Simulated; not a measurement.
Theory: DFT PBE, scalar-relativistic, plane waves, PAW, and for the lanthanide a 4f-in-core norm-conserving potential. All cells share a 660 eV cutoff and Γ-centred k meshes spaced at most about 0.3 Å⁻¹ (about 0.25 or finer for metals, 2π included). No spin polarisation in the final relaxations.

All energies are static (0 K, no zero-point motion).

Two forms of NdCdC were relaxed alike.

1. Space group P4/mmm (No. 123), tetragonal, a = 3.720 Å, c = 4.417 Å. Nd is surrounded by 4 C at 2.63 Å, 8 Cd at 3.43 Å, 4 Nd at 3.72 Å and 2 Nd at 4.42 Å; Cd is surrounded by 2 C at 2.21 Å, 8 Nd at 3.43 Å and 4 Cd at 3.72 Å; around C lie 2 Cd at 2.21 Å and 4 Nd at 2.63 Å.

2. Space group P4/nmm (No. 129), tetragonal, a = 3.820 Å, c = 8.700 Å. Nd has 1 C at 2.48 Å, 4 C at 2.70 Å, 4 Cd at 3.59 Å and 8 Nd at 3.77–3.82 Å; Cd has 4 Cd at 2.70 Å and 4 Nd at 3.59 Å; C has 1 Nd at 2.48 Å and 4 Nd at 2.70 Å.

Problem. Which is lower in energy, and by how much?

Solution. Cell 1 is lower, by 255 meV/atom. Cell 1 has space group P4/mmm (No. 123), 20.4 Å³/atom and no gap on its mesh; cell 2 has space group P4/nmm (No. 129), 21.2 Å³/atom and no gap. Counting C atoms around Cd and Nd (those within 1.25 times the shortest such distance or 1.15 times the sum of covalent radii, 1.27 where that leaves under three; a plus sign parts nearer from farther groups; the shortest distance is added where it exceeds 1.18 times the sum of covalent radii), cell 1 has Nd 4, Cd 2 and cell 2 has Nd 1+4, Cd 4 from 3.7 Å. The denser one is the lower, and pressure would at first widen the difference. Even the lower one lies +0.19 eV/atom against the reference forms of the elements (uncorrected), so neither is stable at this level. Both come from invented guesses.

In P4/mmm an odd number of valence electrons (the lanthanide is held trivalent, its 4f shell in the core) allows no gap without spin; another valence of the lanthanide, a larger cell or a magnetic state could open one. With atoms moved at random, P4/mmm came back. Other cells relaxed within their symmetry can be saddle points.

The lanthanide is trivalent by construction, without f bands, f moments or other valences.

Of two of the runs behind this (PBE cell relaxation; inputs of 3 to 6 atoms), the shorter took 6.3 min of wall time and the longer 8.8 min, on one thread of Intel Xeon at 2.7 GHz. Launch command: `dft run input.yaml --threads 1 --pin off --max-ram 2560MiB --backend cpu --events-out ev --progress --plain --runs-dir out`. The hosts were shared, and the program was a development build.
